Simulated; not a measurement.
## Property card of a ZrS₂ sheet

The structure comes from a generated guess, relaxed at this level; another structure or a mixture of phases may lie lower.

Method: DFT PBE, scalar-relativistic, plane waves, PAW. Cutoff 420 eV; k points 12×12×1 on the computed 3-atom cell (Γ-centred); Gaussian smearing, width 0.02 eV; no spin polarisation.

This is a two-dimensional sheet: the third axis spans vacuum and isn't periodic.

```cif
data_structure
_symmetry_space_group_name_H-M 'P 1'
_symmetry_Int_Tables_number 1
_cell_length_a 3.6852
_cell_length_b 3.6852
_cell_length_c 29.4271
_cell_angle_alpha 90.000
_cell_angle_beta 90.000
_cell_angle_gamma 120.000
_cell_volume 346.10
loop_
_atom_site_label
_atom_site_type_symbol
_atom_site_fract_x
_atom_site_fract_y
_atom_site_fract_z
_atom_site_occupancy
Zr1 Zr 0.00000 0.00000 0.28756 1
S1 S 0.66667 0.33333 0.23835 1
S2 S 0.33333 0.66667 0.33677 1
```

Formation energies are uncorrected and refer to the elements' standard structures at the same level.

```
Layer group                                                : p-3m1 (No. 72)
In-plane cell                                              : a = 3.685 Å, b = 3.685 Å, γ = 120.0°
Area per atom                                              : 3.92 Å²
Thickness between the outermost nuclei                     : 2.90 Å
Formation energy                                           : −1.564 eV/atom
Band gap over mesh and path                                : 1.20 eV
Löwdin character of the top 1 eV of the valence band       : S 3p 91 %
Löwdin character of the lowest 1 eV of the conduction band : Zr 4d 76 %, S 3p 18 %
Bader charges (e)                                          : Zr1 2.09, S2 -1.05, S3 -1.05
```

Levels along Γ–M–K–Γ, in eV from a zero inside the gap, sorted by energy at each point. Points in fractions of the primitive reciprocal vectors: Γ (0.000 0.000 0.000), M (0.500 0.000 0.000), K (0.333 0.333 0.000).
```
point  k (1/Å, with 2π)  band 9  band 10  band 11  band 12  band 13  band 14  band 15
    Γ             0.000   -3.20    -1.39    -0.60    -0.60     1.09     1.09     2.04
    -             0.492   -2.95    -2.79    -1.44    -1.01     0.94     2.24     2.64
    M             0.984   -2.96    -2.77    -1.71    -1.52     0.60     2.76     3.04
    -             1.268   -2.74    -2.66    -2.34    -1.78     1.27     2.70     2.77
    K             1.553   -3.64    -2.35    -2.35    -2.11     1.79     2.57     2.57
    -             2.121   -3.20    -2.51    -2.08    -1.04     1.52     1.79     2.91
    Γ             2.689   -3.20    -1.39    -0.60    -0.60     1.09     1.09     2.04
```

The last run used a 12×12×1 mesh for its 3-atom cell and Gaussian smearing of 0.02 eV. Kohn–Sham gaps at this level usually fall short of measured ones. The reference form of S is held partly by dispersion forces, which this level lacks.

One of the runs behind this, the PBE single point (3 atoms in its input), took 51 s on one thread of Arm Neoverse V1, with a peak memory of 0.51 GiB. Command: `dft run input.yaml --threads 1 --pin off --max-ram 2048MiB --backend cpu --events-out ev --progress --plain --runs-dir out`. The host was shared, so the time is rough. The program was a development build.
